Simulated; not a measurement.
What strain does to MgSe (rocksalt)

MgSe (rocksalt), relaxed with r2SCAN in a PAW code. The symmetry is Fm-3m (No. 225, cubic); conventional cell a = 5.473 Å, 20.49 Å³ an atom. Mg is surrounded by 6 Se at 2.74 Å; Se is surrounded by 6 Mg at 2.74 Å.

The axes x, y and z are those of this cell:
```xyz
2
Lattice="0.0000 2.7363 2.7363 2.7363 0.0000 2.7363 2.7363 2.7363 0.0000" Properties=species:S:1:pos:R:3 pbc="T T T"
Mg    0.0000    0.0000    0.0000
Se    2.7363    2.7363    2.7363
```

Unstrained: With PBE the valence top lies at Γ and the conduction bottom at X, 1.805 eV higher; the smallest vertical gap, at Γ, is 2.529 eV. r2SCAN gives an indirect gap of 2.477 eV, from Γ to X; the least direct gap is 3.438 eV at Γ. HSE06 gives an indirect gap of 2.656 eV, from Γ to X; the least direct gap is 3.525 eV at Γ. Meshes: PBE 8×8×8, r2SCAN 8×8×8, HSE06 6×6×6. Strains are changes of length per length. After each strain the atoms were relaxed again with r2SCAN within the symmetry that the strain leaves, so tilts or polar shifts that break it weren't tested; points keep the names that they have in the unstrained zone. Spin-unpolarised throughout; all numbers are computed.

Changes of the least gap in eV (an overlap counts as a negative gap):

| strain | volume change (%) | space group | PBE | r2SCAN | HSE06 | G0W0@PBE (mesh) | energy rise, r2SCAN (meV/atom) |
| --- | --- | --- | --- | --- | --- | --- | --- |
| epitaxial +5.0 % in the xy plane, free normal strain -2.70 % | +7.3 | I4/mmm | -0.374 | -0.393 | -0.416 | -0.45 | 36.6 |
| uniaxial -5.0 % along z | -5.0 | I4/mmm | -0.139 | -0.145 | -0.147 | -0.12 | 24.3 |
| uniaxial -1.5 % along x | -1.5 | I4/mmm | -0.045 | -0.047 | -0.048 | -0.04 | 1.9 |
| epitaxial +1.5 % in the plane normal to [111], free normal strain -0.75 % | +2.2 | R-3m | -0.178 | -0.186 | -0.190 | -0.20 | 4.1 |
| isotropic -1.0 % on every length | -3.0 | Fm-3m | +0.050 | +0.053 | +0.058 | +0.07 | 3.9 |

Unstrained, G0W0@PBE with 170 empty bands, a screening cutoff of 150 eV and a 4×4×4 mesh gives 2.92 eV on its mesh; the band count follows the volume. G0W0 here is at a finite number of bands, screening cutoff and k mesh, not at the basis limit.

Epitaxial +5.0 % in the xy plane, free normal strain -2.70 %. HSE06: the gap goes from 2.656 to 2.240 eV (-0.416 eV); the X points, equivalent before, split by 294 meV, and the conduction bottom lies at those like (1/2, 1/2, 0); with r2SCAN the top three valence levels at Γ, degenerate before, become 2+1 from the top over 417 meV. Stress change with r2SCAN, compression positive: xx -5.04, yy -5.04, zz +0.01 GPa.

Uniaxial -5.0 % along z, other directions held. HSE06: the gap goes from 2.656 to 2.509 eV (-0.147 eV); the X points, equivalent before, split by 265 meV, and the conduction bottom lies at those like (1/2, 1/2, 0); with r2SCAN the top three valence levels at Γ, degenerate before, become 2+1 from the top over 276 meV. Stress change with r2SCAN, compression positive: xx +2.07, yy +2.07, zz +8.42 GPa.

Uniaxial -1.5 % along x, other directions held. HSE06: the gap goes from 2.656 to 2.608 eV (-0.048 eV); the X points, equivalent before, split by 76 meV, and the conduction bottom lies at those like (0, 1/2, 1/2); with r2SCAN the top three valence levels at Γ, degenerate before, become 2+1 from the top over 77 meV. Stress change with r2SCAN, compression positive: xx +2.04, yy +0.57, zz +0.57 GPa.

Epitaxial +1.5 % in the plane normal to [111], free normal strain -0.75 %. HSE06: the gap goes from 2.656 to 2.466 eV (-0.190 eV); with r2SCAN the top three valence levels at Γ, degenerate before, become 1+2 from the top over 210 meV. Stress change with r2SCAN, compression positive: xx -1.40, yy -1.40, zz -1.40, xy +0.69, xz +0.69, yz +0.69 GPa.

Isotropic -1.0 % on every length. HSE06: the gap goes from 2.656 to 2.714 eV (+0.058 eV). Stress change with r2SCAN, compression positive: xx +2.12, yy +2.12, zz +2.12 GPa. For HSE06, dE_g/d ln V = -1.9 eV over this step.

The runs are scalar-relativistic, without spin-orbit coupling.

The meshes of the hybrids are coarse, so their gaps aren't converged to the digits shown.

The splittings at Γ are without spin-orbit coupling, which regroups them where it is of like size or larger.

Time and hardware: 24 timed runs behind this (inputs of 2 atoms) needed 0.97 to 56 s of wall time each (median 9 s), on 2 threads of Arm Neoverse V1. For example: PBE single point (6 runs), 0.97 to 1.8 s each; r2SCAN single point (6 runs), 2 to 3.9 s each; HSE06 single point (6 runs), 36 to 56 s each. Launch command: `dft run input.yaml --threads 2 --pin off --max-ram 2211MiB --backend cpu --events-out ev --progress --plain --runs-dir out`. Each time covers all that its run computed. The hosts were shared with other jobs. The program was a development build.
